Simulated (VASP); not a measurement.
Runs of VASP 6.6.1 on LaTe. The structure is cubic, space group Fm-3m (No. 225). The conventional cell has a = 6.642 Å, b = 6.642 Å, c = 6.642 Å, α = 90.00°, β = 90.00°, γ = 90.00°. La (site symmetry m-3m) has 6 Te at 3.32 Å as nearest neighbours. Te (site symmetry m-3m) has 6 La at 3.32 Å as nearest neighbours. The cell comes from a database or a generator and needn't be the stable form of this composition.

```tsv
level	cell	k mesh	gap on the mesh (eV)	pressure (GPa)
r2SCAN	Fm-3m, 36.63 Å³/atom	10 × 10 × 10	none	-3.4
r2SCAN	Fm-3m, 34.09 Å³/atom	10 × 10 × 10	none	0.2
r2SCAN	Fm-3m, 34.23 Å³/atom	10 × 10 × 10	none	(a)
PBE	Fm-3m, 33.44 Å³/atom	6 × 6 × 6	none	1.0
```

Alike in all rows: task single point; potentials or basis VASP PAW PBE potentials, release 64 (La, Te); no spin polarisation; cutoff (eV) 520; smearing gaussian 0.05 eV.

Fill in the values left out.

(a) -0.1.

Caveats: the PAW data sets were made with another functional, which shifts forces and pressure a little (some runs).

A k mesh can miss the band edges, and the runs leave out spin-orbit coupling on La, Te.

A gap of «none» marks a metal or a gap under the smearing width.

Wall-clock times with 2 atoms in the input: PBE single point, 16 s; r2SCAN single point (3 runs), 2.1 to 2.3 min each. They ran on one MPI rank of Intel Xeon Platinum 8559C (Emerald Rapids). Launch command: `mpirun -np 1 vasp_std > vasp.out`. Each time covers all that its run computed. The hosts were shared with other jobs.
